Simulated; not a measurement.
Computed with DFT PBE, scalar-relativistic, plane waves, PAW. All cells share a 420 eV cutoff and Γ-centred k meshes spaced about 0.3 Å⁻¹ or finer (0.25 for metals, 2π included). No spin polarisation.

All energies are static (0 K, no zero-point motion).

Compare these two cells of Ge3Bi2, each relaxed at this level.

A.

```cif
data_structure
_symmetry_space_group_name_H-M 'P-4m2'
_symmetry_Int_Tables_number 115
_cell_length_a 4.3223
_cell_length_b 4.3223
_cell_length_c 7.1271
_cell_angle_alpha 90.000
_cell_angle_beta 90.000
_cell_angle_gamma 90.000
_cell_volume 133.15
loop_
_atom_site_label
_atom_site_type_symbol
_atom_site_symmetry_multiplicity
_atom_site_Wyckoff_symbol
_atom_site_fract_x
_atom_site_fract_y
_atom_site_fract_z
_atom_site_occupancy
Ge1 Ge 1 a 0.00000 0.00000 0.00000 1
Ge2 Ge 2 g 0.50000 0.00000 0.76437 1
Bi1 Bi 2 g 0.50000 0.00000 0.33974 1
```

B.

```cif
data_structure
_symmetry_space_group_name_H-M 'R-3m:H'
_symmetry_Int_Tables_number 166
_cell_length_a 4.1527
_cell_length_b 4.1527
_cell_length_c 25.7005
_cell_angle_alpha 90.000
_cell_angle_beta 90.000
_cell_angle_gamma 120.000
_cell_volume 383.83
loop_
_atom_site_label
_atom_site_type_symbol
_atom_site_symmetry_multiplicity
_atom_site_Wyckoff_symbol
_atom_site_fract_x
_atom_site_fract_y
_atom_site_fract_z
_atom_site_occupancy
Ge1 Ge 6 c 0.33333 0.66667 0.85478 1
Ge2 Ge 3 a 0.00000 0.00000 0.00000 1
Bi1 Bi 6 c 0.66667 0.33333 0.93259 1
```

Task: Which would you expect to be lower, and how large is the difference?

Result: B is lower, by 46 meV/atom. A has space group P-4m2 (No. 115), 26.6 Å³/atom and no gap on its mesh; B has the anti-tetradymite type, space group R-3m (No. 166), 25.6 Å³/atom and no gap. Counting Ge atoms around Bi (those within 1.25 times the shortest such distance or 1.15 times the sum of covalent radii), A has Bi 7 and B has Bi 6. B holds Ge–Ge nets (shortest 2.64 Å); in A the shortest Ge–Ge distance is 2.74 Å, near bonding range too. The denser one is the lower, and pressure would at first widen the difference. Even the lower one lies +0.21 eV/atom against the reference forms of the elements (uncorrected), so neither is stable at this level. In A, around Ge on a site of symmetry -4m2 lie 4 Ge at 2.74 Å and 4 Bi at 3.25 Å; around Ge on a site of symmetry 2mm lie 2 Ge at 2.74 Å and 5 Bi at 3.03–3.15 Å; Bi is surrounded by 7 Ge at 3.03–3.25 Å. In B, Ge on a site of symmetry 3m has 3 Ge at 2.64 Å and 3 Bi at 3.12 Å; Ge on a site of symmetry -3m is surrounded by 6 Bi at 2.96 Å; Bi has 6 Ge at 2.96–3.12 Å. Both come from trial cells of a structure search.

These runs have no spin–orbit coupling, which can matter for Bi. Cells relaxed within their symmetry can be saddle points.

Cost: of two of the runs behind this (PBE cell relaxation; inputs of 5 atoms), the shorter took 7.8 min of wall time and the longer 13 min, on one thread of Arm Neoverse N1. Launch command: `dft run input.yaml --threads 1 --pin off --max-ram 2560MiB --backend cpu --events-out ev --progress --plain --runs-dir out`. The hosts were shared with other jobs. The program was a development build.
